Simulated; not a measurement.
**LaTl3: La vacancy**

Computed with a plane-wave PAW code (scalar-relativistic, PAW set soft_2): PBEsol, no spin polarisation, 420 eV cutoff, k-mesh 2×2×2 shifted by half a step.

The relaxed host crystal (no gap at this level of theory):

```
La Tl
1.0
     4.79667    0.00000    0.00000
     0.00000    4.79667    0.00000
     0.00000    0.00000    4.79667
La Tl
1 3
Direct
  0.00000 0.00000 0.00000
  0.00000 0.50000 0.50000
  0.50000 0.50000 0.00000
  0.50000 0.00000 0.50000
```

Supercell of 32 atoms, rows of the matrix [[0,0,-2],[0,-2,0],[-2,0,0]] times the cell vectors; La vacancy at (0.000, 0.000, 0.000) in fractions of the cell above. Atoms are relaxed at the host's cell, from a start shaken by 0.05 Å near the defect. The cell loses 1 of its 8 La, so this is a heavily defective crystal.

Distances from the empty La site (Å), by shell of the perfect crystal:

```csv
shell,perfect crystal,"relaxed, charge 0"
12 Tl,3.39,3.29 (3.28 to 3.30)
```

```tsv
charge	gap of the cell on the mesh (eV)
0	0.00
```

No formation energy is given, since most atoms moved, so the host may distort by itself.

Relaxed cell at charge 0:

```
LaTl3 V_La charge 0
1.0
     0.0000    0.0000   -9.5933
     0.0000   -9.5933    0.0000
    -9.5933    0.0000    0.0000
La Tl
7 24
Direct
  0.9999 0.0007 0.9985
  0.4998 0.5008 0.9985
  0.9999 0.5010 0.9985
  0.4997 0.0007 0.4985
  0.0000 0.0008 0.4985
  0.4999 0.5009 0.4984
  0.9999 0.5008 0.4985
  0.2570 0.2437 0.0090
  0.7420 0.2430 0.9883
  0.2575 0.7585 0.9875
  0.7422 0.7582 0.0090
  0.2511 0.2498 0.4855
  0.7483 0.2495 0.5104
  0.2511 0.7521 0.5128
  0.7489 0.7519 0.4850
  0.5135 0.2431 0.2405
  0.9815 0.2496 0.2473
  0.4846 0.7582 0.2413
  0.0180 0.7518 0.2475
  0.4858 0.2435 0.7559
  0.0176 0.2499 0.7494
  0.5154 0.7580 0.7559
  0.9816 0.7520 0.7496
  0.2510 0.4964 0.2472
  0.7482 0.5055 0.2468
  0.2572 0.0045 0.2413
  0.7420 0.9967 0.2408
  0.2515 0.5052 0.7501
  0.7489 0.4955 0.7498
  0.2580 0.9978 0.7567
  0.7428 0.0051 0.7554
```

Caveats: most atoms moved far, the host may distort by itself; small supercell, so energies and levels can be off by tenths of an eV; one random start near the defect, so other minima are possible.

Wall time of the runs, where recorded: PBEsol cell relaxation (4 atoms), 2.6 s; PBEsol single point (32 atoms), 2.8 s; PBEsol relaxation (31 atoms), 4 min. They ran on 8 threads of Arm Neoverse V2. Launch command: `dft run input.yaml --threads 8 --pin off --max-ram 14336MiB --backend cpu --events-out ev --progress --plain --runs-dir out`. This isn't a like-for-like benchmark. The machines were shared, and the program was a development build.
